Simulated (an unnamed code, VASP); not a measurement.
# InP in VASP and in the unnamed code

```
In P
1.0
     4.14500    0.00000    0.00000
    -2.07250    3.58968    0.00000
     0.00000    0.00000   28.00000
In P
1 1
Direct
  0.33333 0.66667 0.50000
  0.66667 0.33333 0.50000
```

Alike in both runs: task single point; functional LDA; k mesh 9 × 9 × 1; occupations gaussian, width 0.02 eV; no spin polarisation.

|  | VASP | unnamed code |
| --- | --- | --- |
| version | VASP 6.6.1 | unnamed code |
| potentials or method | VASP PAW LDA potentials, release 64 (In_d, P) | scalar-relativistic, plane waves, PAW |
| plane-wave cutoff (eV) | 520 | 420 |
| valence electrons in the cell | 18 | 18 |

|  | VASP | unnamed code | unnamed code less VASP |
| --- | --- | --- | --- |
| gap on the k mesh at the Fermi level (eV) | 0.75 | 0.71 | -0.039 |
| least direct gap on the mesh (eV) | 1.27 | 1.24 | -0.026 |

The unnamed code warned: «xc_potential_rough_in_thin_density».

Caveats: spin-orbit coupling is left out, which moves the levels of the heavy elements. LDA gaps usually lie below the measured ones, often by a third to a half.

Time and hardware:

|  | VASP | unnamed code |
| --- | --- | --- |
| wall time | not given | 9 s |
| run on | 1 core | 1 thread |
| processor | Intel Xeon Platinum 8375C (Ice Lake) | Arm Neoverse V2 |
| launch command | `mpirun -np 1 vasp_std > vasp.out` | `dft run input.yaml --threads 1 --pin off --max-ram 3072MiB --backend cpu --events-out ev --progress --plain --runs-dir out` |

Each time is that of a single run on a shared host, so it is rough. A run may also have computed things that aren't shown. The unnamed code was a development build.
